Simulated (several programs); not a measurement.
**Many methods on one cell: WSe2 (bilayer, stacking AA)**

A WSe2 bilayer, stacking AA, relaxed with r2SCAN+rVV10 in the unnamed code, was computed with several methods. The sheet's in-plane cell has a = 3.298 Å, b = 3.298 Å (γ = 120.0°), and its outermost atoms lie 10.53 Å apart along the normal. W is surrounded by 6 Se at 2.53 Å; Se is surrounded by 3 W at 2.53 Å. No spin polarisation and no zero-point or thermal motion; the cell was built from a prototype and may be hypothetical.

```cif
data_structure
_symmetry_space_group_name_H-M 'P 1'
_symmetry_Int_Tables_number 1
_cell_length_a 3.2979
_cell_length_b 3.2979
_cell_length_c 44.8156
_cell_angle_alpha 90.000
_cell_angle_beta 90.000
_cell_angle_gamma 120.000
_cell_volume 422.13
loop_
_atom_site_label
_atom_site_type_symbol
_atom_site_fract_x
_atom_site_fract_y
_atom_site_fract_z
_atom_site_occupancy
W1 W 0.33333 0.66667 0.23211 1
Se1 Se 0.66667 0.33333 0.26929 1
Se2 Se 0.66667 0.33333 0.19496 1
W2 W 0.33333 0.66667 0.39267 1
Se3 Se 0.66667 0.33333 0.42982 1
Se4 Se 0.66667 0.33333 0.35550 1
```
The sheet repeats along a and b alone.

Gaps and times are for a single point on this cell. Times are rough, from shared hosts (AMD EPYC 7R13 Processor; Arm Neoverse V1; Intel Xeon 6975P-C), and each method has its own mesh and cell size. PM7 (MOPAC), GFN1-xTB (tblite), GFN2-xTB (tblite) treat a cluster of cells at its zone centre, which samples few k points: where these miss a band edge, the gap comes out too large for that reason alone. Gaps from k meshes are read at a limited set of points (mesh, symmetry points, PBE's band edges), so each method's own least gap may be somewhat smaller. xTB and the PM methods were fitted mostly to molecules, and can miss a solid's gap by electronvolts. Times of the plane-wave ladder aren't listed, since it ran on unlike processors and cards. d marks a direct gap, i an indirect one (no mark: not told apart), a dash a value that wasn't computed or didn't pass its checks.

```tsv
method	kind	gap (eV)	atoms computed	processor time
GFN1-xTB (tblite)	tight binding	2.02	cluster	–
GFN2-xTB (tblite)	tight binding	1.14	cluster	–
light PBE (260 eV and a coarse mesh)	light plane-wave	1.56 i	6	12 s
LDA	semilocal	1.51 i	6	–
PBE	semilocal	1.55 i	6	–
PBE0	hybrid	2.69 d	6	–
HSE06	hybrid	2.04 d	6	–
Hartree-Fock	exact exchange	6.01 d	6	–
r2SCAN	semilocal	1.69 d	6	–
PM7 (MOPAC)	semi-empirical	4.99	cluster	–
PBE+SOC	semilocal	1.21 i	6	–
```

Against HSE06 (2.04 eV) and with closed or daggered gaps left aside, the nearest gap at the points sampled is that of GFN1-xTB (tblite) (-0.02 eV) and the farthest that of Hartree-Fock (+3.97 eV). HSE06 is only a yardstick of convenience, and nearness to it can be luck.

Runs without a result: GLLB-SC (GPAW) (single point).

Only the rows marked +SOC include spin-orbit coupling.
